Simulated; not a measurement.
Structures of Tl2As: which is lowest?

Plane-wave DFT with scalar-relativistic PAW potentials, cutoff 420 eV, Γ-centred meshes chosen by cell and gap, Gaussian smearing with energies taken to zero width. Every cell was relaxed (cell and atoms) in a run of its own, within the symmetry of its start. Functional: PBE.

Relaxed structures (starts from databases or built by putting these elements on another compound's sites):
A. I4/mmm, 3 atoms in the computed cell, a = 3.573 Å, c = 13.847 Å; sites (symmetry × multiplicity) Tl 4mm × 4, As 4/mmm × 2; start: built
B. P4/mmm, 3 atoms in the computed cell, a = 5.240 Å, c = 3.551 Å; sites (symmetry × multiplicity) Tl mmm. × 2, As 4/mmm × 1; start: built
C. P-3m1, 3 atoms in the computed cell, a = 5.331 Å, c = 3.367 Å; sites (symmetry × multiplicity) Tl 3m. × 2, As -3m. × 1; start: built

Task: Rank them by energy. Could pressure change the order?

Result:
| structure | group | E − E(lowest) (meV/atom) | V (Å³/atom) | gap on mesh (eV) |
| --- | --- | --- | --- | --- |
| A | I4/mmm | 0.0 | 29.47 | 0.00 |
| C | P-3m1 | 57 | 27.62 | 0.00 |
| B | P4/mmm | 120 | 32.50 | 0.00 |

A is lowest, 57 meV/atom under C. C is denser by 1.85 Å³/atom, so pressure favours it: ΔE/ΔV, with ΔE in eV and 1 eV/Å³ = 160.2 GPa, gives about 4.9 GPa for equal enthalpy if both cells were rigid, a rough figure since the two compress differently. Other structures may lie lower than all of these, and vibrations aren't counted.

Spin-orbit coupling is left out, which matters for the bands of heavy elements. For Tl, Pb and Bi spin-orbit coupling shifts energies too.

Run times: 3 timed runs behind this (PBE cell relaxation; inputs of 3 atoms) took 3.4 to 8 min of wall time each, on one thread of AMD EPYC 7R43 (Zen 3). Launch command: `dft run input.yaml --threads 1 --pin off --max-ram 2560MiB --backend cpu --events-out ev --progress --plain --runs-dir out`. The hosts were shared, and the program was a development build.
